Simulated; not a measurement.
What DFT gives for Li3Si3Ag2

```
CELL_PARAMETERS angstrom
6.26293 -0.00461 0.00183
-0.00461 6.18805 0.03105
0.00186 0.03161 6.27306
ATOMIC_POSITIONS crystal
Si 0.26391 0.21421 0.25170
Si 0.26122 0.25781 0.75952
Si 0.75665 0.81936 0.71438
Si 0.73305 0.72365 0.22315
Ag 0.01538 0.96853 0.00385
Ag 0.44474 0.02788 0.53568
Ag 0.50209 0.47565 0.00712
Ag 0.98920 0.52797 0.44331
Li 0.99866 0.00791 0.50101
Li 0.48518 0.99267 0.02037
Li 0.47504 0.50062 0.54848
Li 0.00801 0.45803 0.98859
Si 0.22052 0.73873 0.25814
Si 0.75096 0.24017 0.77421
Li 0.74628 0.24431 0.23839
Li 0.31594 0.73423 0.76676
```

The numbers come from plane-wave PAW DFT: r2SCAN, no spin polarisation, 500 eV, 3×3×3 (shifted by 0, 0.5, 0 steps) k points, fermi-dirac occupations (width 0.1 eV). Nothing was relaxed.

(1) Describe some of the short contacts.

(2) Is there a gap?

(3) Is the cell too large or too small?

(4) What is the formation energy?

Origin: a known structure type with other elements, at an estimated volume, so it need not be a known compound. Caveats: the k mesh is coarse if the cell is a metal; atoms or cell far from equilibrium.

## Answers

(1) Li–Li at 2.24 Å: least valence density 0.06 e/Å³ and ELF 0.04 there. Ag–Li at 2.45 Å: least valence density 0.13 e/Å³ and ELF 0.04 there. Ag–Si at 2.26 Å is left out, since its least density falls inside a PAW sphere. Si–Li at 2.33 Å is left out, since its least density falls inside a PAW sphere. These are pseudo-fields; inside the PAW spheres they differ from the all-electron ones.

(2) It is a metal on this mesh, though the bands barely overlap, with about 2 states/eV a cell as the mean within 0.25 eV of the Fermi level, mostly Si p (66 %).

(3) The pressure is 4.2 GPa (compression positive), so with the atoms held at these fractions the cell would first expand; the forces are large, so a full relaxation may end otherwise. The principal stresses 1.8, 4.4, 6.6 GPa differ, so its shape would change too.

(4) 0.14 eV an atom against the elements' usual phases (free molecules for gases, crystals otherwise, with no correction for O₂ or N₂), so at this geometry it isn't bound against them. Relaxing would lower it.

Cost: the run behind this (16 atoms in its input) needed 39 s on one thread (processor not recorded). The program was a development build.
